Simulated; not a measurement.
The calculation used an electronic-structure code, DFT PBE, scalar-relativistic, plane waves, PAW. Plane waves to 420 eV, a 12×12×12 mesh through Γ for the 8-atom cell and 0.02 eV Gaussian smearing; no spin polarisation.

Formation energies are uncorrected and count from the elements' standard states at the same level.

Question: Suggest a trial structure for a trigonal semiconductor that holds Cd and 2 more elements, with a gap near 0.7 eV, a formation energy near −0.68 eV/atom and about 25 Å³ per atom, in a cell of 8 atoms.

Answer: Zn3CdSe4, space group R3m (No. 160). Zn on its first site has 4 Se at 2.47–2.51 Å; around Zn on its second site lie 4 Se at 2.48–2.51 Å; around Cd lie 4 Se at 2.62–2.67 Å; Se on its first site has 1 Zn at 2.47 Å and 3 Cd at 2.62 Å; 4 more sites not described.

```
Zn Cd Se
1.0
     2.06364    1.19144   13.57068
    -2.06364    1.19144   13.57068
     0.00000   -2.38288   13.57068
Zn Cd Se
3 1 4
Direct
  0.75282 0.75282 0.75282
  0.49977 0.49977 0.49977
  0.24687 0.24687 0.24687
  0.99858 0.99858 0.99858
  0.69208 0.69208 0.69208
  0.43883 0.43883 0.43883
  0.93310 0.93310 0.93310
  0.18594 0.18594 0.18594
```

- Volume per atom: 25.02 Å³
- Density: 5.18 g/cm³
- Energy over the elements: −0.676 eV/atom
- Gap on the 12×12×12 mesh of the 8-atom cell: 0.75 eV

The structure comes from a proposed guess, relaxed at this level; another structure or a mixture of phases may lie lower. The answer needn't be unique; the calculation gave this one.

Kohn–Sham gaps at this level usually fall short of measured ones. The reference form of Se is held partly by dispersion forces, which this level lacks. A structure relaxed within its symmetry needn't be a true minimum.

Timing: 3 of the runs behind this (PBE cell relaxation; inputs of 8 atoms) needed 28 s to 5.1 min of wall time each, on one thread of Intel Xeon 6975P-C (Granite Rapids). Launch command: `dft run input.yaml --threads 1 --pin off --max-ram 2560MiB --backend cpu --events-out ev --progress --plain --runs-dir out`. The hosts were shared, so the times are rough. The program was a development build.
